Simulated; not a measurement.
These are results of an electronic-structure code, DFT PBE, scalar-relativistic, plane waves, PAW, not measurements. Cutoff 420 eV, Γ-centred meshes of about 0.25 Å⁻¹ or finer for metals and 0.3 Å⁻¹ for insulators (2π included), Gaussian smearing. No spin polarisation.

All energies are static (0 K, no zero-point motion).

Two relaxed structures of Ca2Sn2N:

A.

Space group Pmm2 (No. 25). a = 3.387 Å, b = 6.703 Å, c = 5.161 Å, α = 90.00°, β = 90.00°, γ = 90.00°
| atom | site | symmetry | x | y | z |
| --- | --- | --- | --- | --- | --- |
| Ca | 2g | m.. | 0.0000 | 0.7613 | 0.9599 |
| Sn | 1c | mm2 | 0.5000 | 0.0000 | 0.4730 |
| Sn | 1d | mm2 | 0.5000 | 0.5000 | 0.4512 |
| N | 1c | mm2 | 0.5000 | 0.0000 | 0.8870 |

B.

Space group I4/mmm (No. 139). a = 5.036 Å, b = 5.036 Å, c = 8.806 Å, α = 90.00°, β = 90.00°, γ = 90.00°
| atom | site | symmetry | x | y | z |
| --- | --- | --- | --- | --- | --- |
| Ca | 4c | mmm. | 0.5000 | 0.0000 | 0.0000 |
| Sn | 4e | 4mm | 0.0000 | 0.0000 | 0.2474 |
| N | 2b | 4/mmm | 0.5000 | 0.5000 | 0.0000 |

Question: Which form is favoured at zero pressure, and by what margin per atom?

Answer: A is lower, by 58 meV/atom. A has space group Pmm2 (No. 25), 23.4 Å³/atom and no gap on its mesh; B has space group I4/mmm (No. 139), 22.3 Å³/atom and no gap. Counting Ca or Sn atoms around N (for each partner element, those within 1.25 times its shortest distance or 1.15 times the sum of covalent radii, where it is the nearest in units of that sum or under 1.3), A has N 5 and B has N 6. The lower one is the more open, so pressure narrows the difference. In A, around Ca lie 2 N at 2.36 Å, 4 Ca at 3.20–3.50 Å and 8 Sn at 3.43–3.58 Å; around Sn on its first site lie 1 N at 2.14 Å, 1 N at 3.02 Å, 4 Sn at 3.35–3.39 Å and 8 Ca at 3.43–3.53 Å; N has 1 Sn at 2.14 Å and 4 Ca at 2.36 Å; 1 more site not described. In B, around Ca lie 2 N at 2.52 Å, 8 Sn at 3.33–3.36 Å and 4 Ca at 3.56 Å; Sn has 1 N at 2.22 Å, 8 Ca at 3.33–3.36 Å and 4 Sn at 3.56 Å; around N lie 2 Sn at 2.22 Å and 4 Ca at 2.52 Å. Both come from trial cells of a structure search.

With atoms moved at random, A ended within 5 meV/atom of its own energy, in a cell of lower symmetry. Other cells relaxed within their symmetry can be saddle points.

Wall time of the runs, where recorded: PBE cell relaxation (2 runs, 5 atoms), 2.3 to 2.9 min each on one thread; PBE phonon run, 6.7 min on 3 threads. They ran on Intel Xeon Platinum 8259CL (Skylake/Cascade Lake). Launch command of the longest: `dft run input.yaml --threads 3 --pin off --max-ram 7680MiB --backend cpu --events-out ev --progress --plain --runs-dir out`. This isn't a like-for-like benchmark. The hosts were shared with other jobs. The program was a development build.
